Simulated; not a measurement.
Below is a relaxed structure of AlCl. The cell was found from a structure generator's guess, not taken from experiment.

These are results of DFT PBE, scalar-relativistic, plane waves, PAW, not measurements. Cutoff 420 eV, Γ-centred mesh, Gaussian smearing, no spin polarisation.

```
Al Cl
1.0
     8.13146    0.00000    0.00000
    -4.06573    7.04206    0.00000
     0.00000    0.00000    7.77675
Al Cl
4 4
Direct
  0.00000 0.00000 0.69027
  0.00000 0.00000 0.30973
  0.00000 0.00000 0.00000
  0.33333 0.66667 0.50000
  0.12960 0.87040 0.50000
  0.12960 0.25921 0.50000
  0.74079 0.87040 0.50000
  0.66667 0.33333 0.50000
```

Formation energies are uncorrected and refer to the elements' standard structures at the same level (Cl₂ as a molecule).

Question: What space group does it have?

Answer: P-6m2 (No. 187). Conventional cell: a = 8.131 Å, c = 7.777 Å. Al on a site of symmetry 3m is surrounded by 3 Cl at 2.35 Å, 1 Al at 2.41 Å, 1 Al at 2.96 Å, 4 Al at 4.82–4.92 Å and 3 Cl at 4.92 Å; Al on a site of symmetry -6m2 has 2 Al at 2.41 Å; Al on a second site of symmetry -6m2 has 3 Cl at 2.87 Å and 3 Cl at 4.69 Å; Cl on a site of symmetry mm2 has 2 Al at 2.35 Å, 1 Al at 2.87 Å, 2 Cl at 3.16 Å and 2 Cl at 4.10 Å; 1 more site not described.

Question: How far does it lie from the elements in energy?

Answer: +0.05 eV/atom. It can't be a ground state, since the elements alone are lower.

Question: Is it a metal?

Answer: Yes, bands cross the Fermi level on the 6×6×6 mesh.

The last run used a 6×6×6 mesh for its 8-atom cell and Gaussian smearing of 0.10 eV. The cell is a metal run without spin; a magnetic state may lie lower. A structure relaxed within its symmetry needn't be a true minimum.

Wall time of the runs with 8 atoms in the input, where recorded: PBE single point, 6.3 s; PBE cell relaxation (2 runs), 87 s to 3.3 min each. They ran on one thread of Intel Xeon Platinum 8259CL (Skylake/Cascade Lake). Launch command: `dft run input.yaml --threads 1 --pin off --max-ram 2560MiB --backend cpu --events-out ev --progress --plain --runs-dir out`. Each time covers all that its run computed. The hosts were shared, and the program was a development build.
